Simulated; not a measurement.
In₄P₃N, ordered on the zincblende lattice (P-4m2) with 8 atoms a cell, relaxed with r2SCAN. Space group P-4m2 (No. 115), tetragonal; conventional cell a = 4.034 Å, c = 11.219 Å, 22.82 Å³ an atom. Around N lie 4 In at 2.27 Å; around In lie 2 N at 2.27 Å and 2 P at 2.53 Å; around P lie 4 In at 2.52–2.53 Å; around In lie 4 P at 2.52–2.53 Å; around P lie 4 In at 2.53 Å.

```
N In P
1.0
     4.03433    0.00000    0.00000
     0.00000    4.03433    0.00000
     0.00000    0.00000   11.21859
N In P
1 4 3
Direct
  0.00000 0.00000 0.00000
  0.00000 0.50000 0.90712
  0.50000 0.00000 0.63642
  0.00000 0.50000 0.36358
  0.50000 0.00000 0.09288
  0.50000 0.50000 0.77172
  0.00000 0.00000 0.50000
  0.50000 0.50000 0.22828
```

3 runs of the program on this cell differ in the functional (and in the settings that go with it). Levels are in eV from each run's valence top; v1 is the last filled band, c1 the first empty one.

Run A, mean stress +2.1 GPa (compression positive):

| point | v5 | v3 | v1 | c1 | c2 | c3 |
| --- | --- | --- | --- | --- | --- | --- |
| Γ | -1.09 | -0.12 | 0.00 | 0.00 | 2.19 | 2.59 |
| X | -1.05 | -0.77 | -0.66 | 0.75 | 2.14 | 3.10 |
| M | -2.79 | -2.25 | -2.18 | 1.65 | 1.97 | 2.61 |
| Z | -1.22 | -0.66 | -0.25 | 1.24 | 2.02 | 2.39 |
| R | -1.85 | -0.75 | -0.68 | 1.43 | 2.34 | 2.42 |
| A | -2.69 | -2.52 | -2.32 | 2.54 | 2.73 | 2.83 |

Run B, mean stress -0.4 GPa (compression positive):

| point | v5 | v3 | v1 | c1 | c2 | c3 |
| --- | --- | --- | --- | --- | --- | --- |
| Γ | -1.19 | -0.19 | 0.00 | 0.58 | 2.87 | 3.39 |
| X | -1.14 | -0.85 | -0.74 | 1.47 | 2.96 | 4.01 |
| M | -3.06 | -2.48 | -2.43 | 2.26 | 2.61 | 3.39 |
| Z | -1.34 | -0.74 | -0.26 | 1.82 | 2.79 | 3.12 |
| R | -1.97 | -0.83 | -0.76 | 2.17 | 3.16 | 3.24 |
| A | -2.88 | -2.79 | -2.73 | 3.22 | 3.40 | 3.53 |

Run C, mean stress 0.0 GPa (compression positive):

| point | v5 | v3 | v1 | c1 | c2 | c3 |
| --- | --- | --- | --- | --- | --- | --- |
| Γ | -1.13 | -0.14 | 0.00 | 0.23 | 2.48 | 2.90 |
| X | -1.10 | -0.80 | -0.70 | 1.03 | 2.52 | 3.49 |
| M | -2.88 | -2.33 | -2.26 | 1.92 | 2.21 | 2.89 |
| Z | -1.18 | -0.69 | -0.25 | 1.46 | 2.38 | 2.70 |
| R | -1.91 | -0.78 | -0.72 | 1.71 | 2.69 | 2.78 |
| A | -2.77 | -2.61 | -2.40 | 2.80 | 2.98 | 3.17 |

Q: Match the runs to PBE, r2SCAN, HSE06.

A: A is PBE, B is HSE06, C is r2SCAN. In order of the gap: PBE 0, r2SCAN 0.23, HSE06 0.58 eV. The stress vanishes for r2SCAN, which relaxed the cell.

(Calculated; spin-unpolarised; the phase may be known or hypothetical.)

The runs are scalar-relativistic, without spin-orbit coupling.

The stress of a hybrid is loosely converged in these runs.

The meshes of the hybrids are coarse, so their gaps aren't converged to the digits shown.

Wall time of the runs with 8 atoms in the input: r2SCAN single point, 10 s; PBE band structure, 15 s; PBE relaxation, 32 s; r2SCAN relaxation, 34 s; HSE06 single point, 1.8 min. They ran on 4 threads of Arm Neoverse V1. Launch command: `dft run input.yaml --threads 4 --pin off --max-ram 6451MiB --backend cpu --events-out ev --progress --plain --runs-dir out`. The times give a sense of scale, and aren't a controlled comparison. The hosts were shared, and the program was a development build.
